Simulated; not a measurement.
Crystal: Mn, bcc type, 1 atom in the cell.

Computed with r²SCAN, all-electron LAPW, point nucleus.

k-mesh 17×17×17 Γ-centred; Fermi–Dirac smearing of 0.1 eV; no spin polarisation.

**Question.** What equilibrium volume, lattice constant and bulk modulus does this give?

**Answer.** V₀ = 10.508 Å³/atom (a₀ = 2.760 Å), B₀ = 303 GPa, B₀′ = 4.44. The points behind the fit:

| V (Å³/atom) | a (Å) | E − E(min) (meV/atom) | P (GPa) |
| --- | --- | --- | --- |
| 9.924 | 2.7075 | 33.69 | 19.66 |
| 10.247 | 2.7366 | 6.04 | 8.04 |
| 10.571 | 2.7651 | 0.00 | -1.79 |
| 10.895 | 2.7931 | 12.24 | -10.10 |
| 11.218 | 2.8204 | 39.94 | -17.13 |

This cubic structure is a model: it isn't the usual form of the substance at ambient conditions, and such phases are metastable or hypothetical. The k-mesh is modest, so these values aren't fully converged in k. Spin polarisation is left out, and a magnetic state may lie lower.
